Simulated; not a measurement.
# Phases of KBr at 2.8 GPa

Structure types of KBr are relaxed in primitive cells with their symmetry kept at 2.8 GPa, on PAW files; LAPW relaxes the small cells further and takes the PAW cell for the others (marked *). The enthalpy is E + pV at zero temperature, without zero-point motion. Only the types listed were tried, and differences under about 5 meV/atom are mesh noise. The real phase may be another.

All numbers are r²SCAN results (scalar-relativistic) from the program, with Fermi–Dirac smearing of 0.1 eV, no spin polarisation. Methods: LAPW: all electrons, basis error target 0.5 meV/atom; PAW: frozen-core files, cutoff 500 eV.

k meshes: rocksalt 12×12×12, CsCl 12×12×12, zincblende 11×11×11, NiAs 9×9×5, WC 12×12×11.

The PAW files were made under PBE.

**Question.** Order the types by LAPW enthalpy, lowest first.
A. CsCl
B. WC
C. NiAs
D. rocksalt
E. zincblende

**Answer.** A (0 meV/atom), D (19 meV/atom), C (45 meV/atom), B (70 meV/atom), E (364 meV/atom).

| start type | ends as | a, b, c (Å) | V (Å³/atom) | H − H(lowest), LAPW (meV/atom) | same, PAW |
| --- | --- | --- | --- | --- | --- |
| rocksalt | rocksalt, Fm-3m | 6.331, 6.331, 6.331 | 31.72 | 18.7 | 18.9 |
| CsCl | CsCl, Pm-3m | 3.830, 3.830, 3.830 | 28.08 | 0.0 | 0.0 |
| zincblende | zincblende, F-43m | 6.946, 6.946, 6.946 | 41.88 | 364.3 | 364.5 |
| NiAs* | NiAs, P6_3/mmc | 4.345, 4.345, 7.766 | 31.74 | 45.4 | 45.6 |
| WC | WC, P-6m2 | 4.255, 4.255, 4.039 | 31.67 | 70.3 | 70.4 |

Timing: 10 timed runs behind this (inputs of 2 to 4 atoms) took 11 to 52 s of wall time each (median 23 s), on 2 threads of Arm Neoverse V1. Launch command: `dft run input.yaml --threads 2 --pin off --max-ram 5120MiB --backend cpu --events-out ev --progress --plain --runs-dir out`. The hosts were shared with other jobs. The program was a development build.
